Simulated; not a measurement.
Computed with DFT PBE, scalar-relativistic, plane waves, PAW. Cutoff 420 eV, Γ-centred meshes of about 0.25 Å⁻¹ or finer for metals and 0.3 Å⁻¹ for insulators (2π included), Gaussian smearing. Collinear spin where magnetic atoms keep a moment.

Temperature and zero-point effects are left out.

Compare these two cells of MoCl, each relaxed at this level.

A. (no moments)

```cif
data_structure
_symmetry_space_group_name_H-M 'R-3m:H'
_symmetry_Int_Tables_number 166
_cell_length_a 2.9977
_cell_length_b 2.9977
_cell_length_c 30.3939
_cell_angle_alpha 90.000
_cell_angle_beta 90.000
_cell_angle_gamma 120.000
_cell_volume 236.53
loop_
_atom_site_label
_atom_site_type_symbol
_atom_site_symmetry_multiplicity
_atom_site_Wyckoff_symbol
_atom_site_fract_x
_atom_site_fract_y
_atom_site_fract_z
_atom_site_occupancy
Mo1 Mo 6 c 0.00000 0.00000 0.87275 1
Cl1 Cl 6 c 0.66667 0.33333 0.93042 1
```

B. (no moments)

```cif
data_structure
_symmetry_space_group_name_H-M 'R-3m:H'
_symmetry_Int_Tables_number 166
_cell_length_a 2.9978
_cell_length_b 2.9978
_cell_length_c 30.2247
_cell_angle_alpha 90.000
_cell_angle_beta 90.000
_cell_angle_gamma 120.000
_cell_volume 235.23
loop_
_atom_site_label
_atom_site_type_symbol
_atom_site_symmetry_multiplicity
_atom_site_Wyckoff_symbol
_atom_site_fract_x
_atom_site_fract_y
_atom_site_fract_z
_atom_site_occupancy
Mo1 Mo 6 c 0.33333 0.66667 0.87297 1
Cl1 Cl 6 c 0.66667 0.33333 0.93096 1
```

Problem. Which form is favoured at zero pressure, and by what margin per atom?

Solution. They are level within the accuracy (under 1 meV/atom apart). A has space group R-3m (No. 166), 19.7 Å³/atom and no gap on its mesh; B has space group R-3m (No. 166), 19.6 Å³/atom and no gap. In A, around Mo lie 3 Cl at 2.46 Å and 9 Mo at 2.96–3.00 Å; Cl has 3 Mo at 2.46 Å and 6 Cl at 3.00 Å. In B, Mo is surrounded by 3 Cl at 2.46 Å and 9 Mo at 2.96–3.00 Å; Cl is surrounded by 3 Mo at 2.46 Å and 6 Cl at 3.00 Å. Both come from trial cells of a structure search, whose lowest cell (C2/m, 20.8 Å³/atom) lies 246 meV/atom below the lower of the two.

For metals, differences of a few meV/atom aren't resolved. Weakly bound directions are ill-defined at this level, which has no dispersion term (R-3m at 19.7 Å³/atom, R-3m at 19.6 Å³/atom), and this can change margins and order among such cells. Trial moments fell under 0.15 μB along the way in R-3m; another start might hold them. With atoms moved at random, B (by 246 meV/atom) fell into a lower structure. A had no clear such test and can be a saddle point. Some candidate types were left out of the draw beforehand, so a known form may be missing.

Wall times, where recorded: PBE cell relaxation (5 runs, 4 atoms), 49 s to 12 min each on 1 to 4 threads; PBE phonon run, 12 min on 3 threads. They ran on Arm Neoverse V2. Launch command of the longest: `dft run input.yaml --threads 3 --pin off --max-ram 7680MiB --backend cpu --events-out ev --progress --plain --runs-dir out`. The times give a sense of scale, and aren't a controlled comparison. The hosts were shared, and the program was a development build.
